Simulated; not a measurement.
Input, command and steps of a relaxation.

```yaml
crystal:
  lattice:
    - [3.095987448, 1.7874691864, 5.2101872162]
    - [-3.095987448, 1.7874691864, 5.2101872162]
    - [0.0, -3.574938373, 5.2101872162]
  atoms:
    - { symbol: Cd, position: [0.1775, 0.3225, 0.75] }
    - { symbol: Cd, position: [0.75, 0.1775, 0.3225] }
    - { symbol: Cd, position: [0.3225, 0.75, 0.1775] }
    - { symbol: Cd, position: [0.8225, 0.6775, 0.25] }
    - { symbol: Cd, position: [0.25, 0.8225, 0.6775] }
    - { symbol: Cd, position: [0.6775, 0.25, 0.8225] }
    - { symbol: O, position: [0.5, 0.5, 0.5] }
    - { symbol: O, position: [0.0, 0.0, 0.0] }
basis:
  ecutwfc: 500
kpoints:
  mp_grid: { grid: [3, 3, 3] }
hamiltonian:
  xc: r2scan
scf:
  occupations: { method: gaussian, width: 0.1 }
  lower_state_search: "off"
output:
  forces: true
  stress: true
  eigenvalues: true
relax:
  adjacent_minimum: "off"
  f_tol: 0.04
  max_steps: 70
  cell: { stress_tol: 0.4 }
```

```bash
dft run input.yaml --threads 1 --pin off --max-ram 2560MiB --backend cpu --events-out ev --progress --plain --runs-dir out
```

All numbers below come from an electronic-structure code, DFT r2SCAN, scalar-relativistic, plane waves, PAW.

Of 10 frames 10 are shown, positions in Å and forces in eV/Å; the SCF threshold varies from step to step. Steps run on the plane waves of an earlier cell, with a Pulay correction in the pressure. The basis is chosen afresh for the last frame, the zero of the energies, and at times for earlier ones too; energy and pressure step there, also at an unchanged geometry. The mark taken_back stands on steps that the optimiser undid.

```xyz
8
Lattice="3.0960 1.7875 5.2102 -3.0960 1.7875 5.2102 0.0000 -3.5749 5.2102" Properties=species:S:1:pos:R:3:forces:R:3 pbc="T T T" step=1 free_energy_over_end_meV_per_atom=371.57 pressure_GPa=3.67
Cd   -0.4489   -1.7875    6.5127   -0.6562    0.0000    0.0000
Cd    1.7725    0.5050    6.5127    0.3281   -0.5683    0.0000
Cd   -1.3235    1.2825    6.5127    0.3281    0.5683    0.0000
Cd    0.4489    1.7875    9.1178    0.6562    0.0000    0.0000
Cd   -1.7725   -0.5050    9.1178   -0.3281    0.5683    0.0000
Cd    1.3235   -1.2825    9.1178   -0.3281   -0.5683    0.0000
O     0.0000    0.0000    7.8153    0.0000    0.0000    0.0000
O     0.0000    0.0000    0.0000    0.0000    0.0000    0.0000
8
Lattice="3.1206 1.8017 5.2298 -3.1206 1.8017 5.2298 0.0000 -3.6034 5.2298" Properties=species:S:1:pos:R:3:forces:R:3 pbc="T T T" step=2 free_energy_over_end_meV_per_atom=272.16 pressure_GPa=-0.64
Cd   -0.6514   -1.8017    6.5373   -0.5842    0.0000    0.0000
Cd    1.8860    0.3367    6.5373    0.2921   -0.5059    0.0000
Cd   -1.2346    1.4650    6.5373    0.2921    0.5059    0.0000
Cd    0.6514    1.8017    9.1522    0.5842    0.0000    0.0000
Cd   -1.8860   -0.3367    9.1522   -0.2921    0.5059    0.0000
Cd    1.2346   -1.4650    9.1522   -0.2921   -0.5059    0.0000
O     0.0000    0.0000    7.8447    0.0000    0.0000    0.0000
O     0.0000    0.0000    0.0000    0.0000    0.0000    0.0000
8
Lattice="3.1299 1.8071 5.1327 -3.1299 1.8071 5.1327 0.0000 -3.6141 5.1327" Properties=species:S:1:pos:R:3:forces:R:3 pbc="T T T" step=3 free_energy_over_end_meV_per_atom=176.67 pressure_GPa=-3.85
Cd   -0.8529   -1.8071    6.4158   -0.5041    0.0000    0.0000
Cd    1.9914    0.1649    6.4158    0.2520   -0.4365    0.0000
Cd   -1.1385    1.6421    6.4158    0.2520    0.4365    0.0000
Cd    0.8529    1.8071    8.9821    0.5041    0.0000    0.0000
Cd   -1.9914   -0.1649    8.9821   -0.2520    0.4365    0.0000
Cd    1.1385   -1.6421    8.9821   -0.2520   -0.4365    0.0000
O     0.0000    0.0000    7.6990    0.0000    0.0000    0.0000
O     0.0000    0.0000    0.0000    0.0000    0.0000    0.0000
8
Lattice="3.0989 1.7892 4.9725 -3.0989 1.7892 4.9725 0.0000 -3.5783 4.9725" Properties=species:S:1:pos:R:3:forces:R:3 pbc="T T T" step=4 free_energy_over_end_meV_per_atom=84.66 pressure_GPa=-4.70
Cd   -1.0413   -1.7892    6.2157   -0.2630    0.0000    0.0000
Cd    2.0701   -0.0072    6.2157    0.1315   -0.2278    0.0000
Cd   -1.0288    1.7964    6.2157    0.1315    0.2278    0.0000
Cd    1.0413    1.7892    8.7019    0.2630    0.0000    0.0000
Cd   -2.0701    0.0072    8.7019   -0.1315    0.2278    0.0000
Cd    1.0288   -1.7964    8.7019   -0.1315   -0.2278    0.0000
O     0.0000    0.0000    7.4588    0.0000    0.0000    0.0000
O     0.0000    0.0000    0.0000    0.0000    0.0000    0.0000
8
Lattice="3.0175 1.7421 4.7930 -3.0175 1.7421 4.7930 0.0000 -3.4843 4.7930" Properties=species:S:1:pos:R:3:forces:R:3 pbc="T T T" step=5 free_energy_over_end_meV_per_atom=19.38 pressure_GPa=-2.46
Cd   -1.2042   -1.7421    5.9912    0.0292    0.0000    0.0000
Cd    2.1108   -0.1718    5.9912   -0.0146    0.0253    0.0000
Cd   -0.9066    1.9139    5.9912   -0.0146   -0.0253    0.0000
Cd    1.2042    1.7421    8.3877   -0.0292    0.0000    0.0000
Cd   -2.1108    0.1718    8.3877    0.0146   -0.0253    0.0000
Cd    0.9066   -1.9139    8.3877    0.0146    0.0253    0.0000
O     0.0000    0.0000    7.1895    0.0000    0.0000    0.0000
O     0.0000    0.0000    0.0000    0.0000    0.0000    0.0000
8
Lattice="2.9376 1.6960 4.7362 -2.9376 1.6960 4.7362 0.0000 -3.3921 4.7362" Properties=species:S:1:pos:R:3:forces:R:3 pbc="T T T" step=6 free_energy_over_end_meV_per_atom=11.43 pressure_GPa=1.67
Cd   -1.1904   -1.6960    5.9202   -0.0245    0.0000    0.0000
Cd    2.0640   -0.1829    5.9202    0.0123   -0.0213    0.0000
Cd   -0.8736    1.8790    5.9202    0.0123    0.0213    0.0000
Cd    1.1904    1.6960    8.2883    0.0245    0.0000    0.0000
Cd   -2.0640    0.1829    8.2883   -0.0123    0.0213    0.0000
Cd    0.8736   -1.8790    8.2883   -0.0123   -0.0213    0.0000
O     0.0000    0.0000    7.1043    0.0000    0.0000    0.0000
O     0.0000    0.0000    0.0000    0.0000    0.0000    0.0000
8
Lattice="2.8880 1.6674 4.9573 -2.8880 1.6674 4.9573 0.0000 -3.3347 4.9573" Properties=species:S:1:pos:R:3:forces:R:3 pbc="T T T" step=7 free_energy_over_end_meV_per_atom=-0.32 pressure_GPa=0.57
Cd   -1.1844   -1.6674    6.1966    0.1140    0.0000    0.0000
Cd    2.0362   -0.1921    6.1966   -0.0570    0.0987    0.0000
Cd   -0.8518    1.8594    6.1966   -0.0570   -0.0987    0.0000
Cd    1.1844    1.6674    8.6752   -0.1140    0.0000    0.0000
Cd   -2.0362    0.1921    8.6752    0.0570   -0.0987    0.0000
Cd    0.8518   -1.8594    8.6752    0.0570    0.0987    0.0000
O     0.0000    0.0000    7.4359    0.0000    0.0000    0.0000
O     0.0000    0.0000    0.0000    0.0000    0.0000    0.0000
8
Lattice="2.8898 1.6684 5.0886 -2.8898 1.6684 5.0886 0.0000 -3.3369 5.0886" Properties=species:S:1:pos:R:3:forces:R:3 pbc="T T T" step=8 free_energy_over_end_meV_per_atom=5.44 pressure_GPa=-0.68 taken_back
Cd   -1.1098   -1.6684    6.3607   -0.2723    0.0000    0.0000
Cd    1.9998   -0.1269    6.3607    0.1362   -0.2358    0.0000
Cd   -0.8900    1.7954    6.3607    0.1362    0.2358    0.0000
Cd    1.1098    1.6684    8.9050    0.2723    0.0000    0.0000
Cd   -1.9998    0.1269    8.9050   -0.1362    0.2358    0.0000
Cd    0.8900   -1.7954    8.9050   -0.1362   -0.2358    0.0000
O     0.0000    0.0000    7.6329    0.0000    0.0000    0.0000
O     0.0000    0.0000    0.0000    0.0000    0.0000    0.0000
8
Lattice="2.8826 1.6643 5.0201 -2.8826 1.6643 5.0201 0.0000 -3.3286 5.0201" Properties=species:S:1:pos:R:3:forces:R:3 pbc="T T T" step=9 free_energy_over_end_meV_per_atom=-1.60 pressure_GPa=0.07
Cd   -1.1634   -1.6643    6.2751    0.0105    0.0000    0.0000
Cd    2.0230   -0.1754    6.2751   -0.0052    0.0091    0.0000
Cd   -0.8596    1.8397    6.2751   -0.0052   -0.0091    0.0000
Cd    1.1634    1.6643    8.7851   -0.0105    0.0000    0.0000
Cd   -2.0230    0.1754    8.7851    0.0052   -0.0091    0.0000
Cd    0.8596   -1.8397    8.7851    0.0052    0.0091    0.0000
O     0.0000    0.0000    7.5301    0.0000    0.0000    0.0000
O     0.0000    0.0000    0.0000    0.0000    0.0000    0.0000
8
Lattice="2.8826 1.6643 5.0201 -2.8826 1.6643 5.0201 0.0000 -3.3286 5.0201" Properties=species:S:1:pos:R:3:forces:R:3 pbc="T T T" step=10 free_energy_over_end_meV_per_atom=0.00 pressure_GPa=0.03
Cd   -1.1634   -1.6643    6.2751    0.0103    0.0000    0.0000
Cd    2.0230   -0.1754    6.2751   -0.0052    0.0089    0.0000
Cd   -0.8596    1.8397    6.2751   -0.0052   -0.0089    0.0000
Cd    1.1634    1.6643    8.7851   -0.0103    0.0000    0.0000
Cd   -2.0230    0.1754    8.7851    0.0052   -0.0089    0.0000
Cd    0.8596   -1.8397    8.7851    0.0052    0.0089    0.0000
O     0.0000    0.0000    7.5301    0.0000    0.0000    0.0000
O     0.0000    0.0000    0.0000    0.0000    0.0000    0.0000
```

The start puts this composition into another compound's structure type, which needn't suit it. At the end the space group is R-3c (tolerance 0.05 Å).

The k mesh is coarse. Spin polarisation was left out, and a magnetic state may lie lower.

Run time: the r2SCAN cell relaxation behind this (8 atoms in its input) took 4.4 min on one thread (processor not recorded). The program was a development build.
